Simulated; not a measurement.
Method: DFT PBE, scalar-relativistic, plane waves, PAW, and for the lanthanide a 4f-in-core norm-conserving potential. All cells share a 690 eV cutoff and Γ-centred k meshes spaced at most about 0.3 Å⁻¹ (about 0.25 or finer for metals, 2π included). No spin polarisation.

These are static total energies at zero pressure.

Problem. Which of these relaxed structures of TbS is the lowest in energy?
A. Space group F-43m (No. 216), cubic, a = 6.141 Å. Tb has 4 S at 2.66 Å; S has 4 Tb at 2.66 Å.
B. Space group Pm-3m (No. 221), cubic, a = 3.413 Å. Around Tb lie 8 S at 2.96 Å and 6 Tb at 3.41 Å; S is surrounded by 8 Tb at 2.96 Å and 6 S at 3.41 Å.
C. Space group Fm-3m (No. 225), cubic, a = 5.546 Å. Tb has 6 S at 2.77 Å; S is surrounded by 6 Tb at 2.77 Å.

Solution. C. The next of these, B, lies 0.35 eV/atom higher. Forms: C rock salt type, Fm-3m; B caesium chloride type, Pm-3m; A zinc blende type, F-43m. Counting S atoms around Tb (those within 1.25 times the shortest such distance or 1.15 times the sum of covalent radii, 1.27 where that leaves under three): C has Tb 6; B has Tb 8; A has Tb 4. Origin: A and B, invented; C, reached from a cell as deposited in COD, among other starts. Shaken at random and relaxed again, C came back.

In Fm-3m, Pm-3m, F-43m an odd number of valence electrons (the lanthanide is held trivalent, its 4f shell in the core) allows no gap without spin; another valence of the lanthanide, a larger cell or a magnetic state could open one. Cells without such a test can be saddle points. Some structure types and database cells were kept out of the candidates from the start, so a known form may be missing.

The lanthanide is trivalent by construction, without f bands, f moments or other valences.
